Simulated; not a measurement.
The calculation used DFT PBE, scalar-relativistic, plane waves, PAW. Settings: cutoff 420 eV, Γ-centred meshes spaced at most about 0.3 Å⁻¹, and about 0.25 Å⁻¹ or finer for metals (2π included), Gaussian smearing. No spin polarisation.

Temperature and zero-point effects are left out.

Question: Which of these relaxed structures of Al2BAs3 is the lowest in energy?
1. Space group P4mm (No. 99), tetragonal, a = 3.583 Å, c = 8.108 Å. Around Al on its first site lie 6 As at 2.50–2.63 Å; Al on its second site is surrounded by 1 B at 2.16 Å and 4 As at 2.66 Å; B has 1 As at 2.04 Å, 1 Al at 2.16 Å and 4 As at 2.53 Å; around As on its first site lie 1 Al at 2.50 Å, 4 Al at 2.66 Å and 1 As at 2.98 Å; 2 more sites not described.
2. Space group P6_3mc (No. 186), hexagonal, a = 3.822 Å, c = 19.260 Å. Al on its first site is surrounded by 4 As at 2.40–2.50 Å; Al on its second site has 4 As at 2.40–2.46 Å; around B lie 1 As at 2.10 Å and 3 As at 2.30 Å; around As on its first site lie 3 B at 2.30 Å and 1 Al at 2.50 Å; 2 more sites not described.

Answer: 2. The other, cell 1, lies 0.32 eV/atom higher. Both come from invented guesses. The lowest form computed isn't among them: it has Al and B ordered on zinc blende sites, space group I-4m2 (No. 119), 20.1 Å³/atom and lies 30 meV/atom below the best shown.

Cells relaxed within their symmetry can be saddle points. Some structure types and database cells were kept out of the candidates from the start, so a known form may be missing.
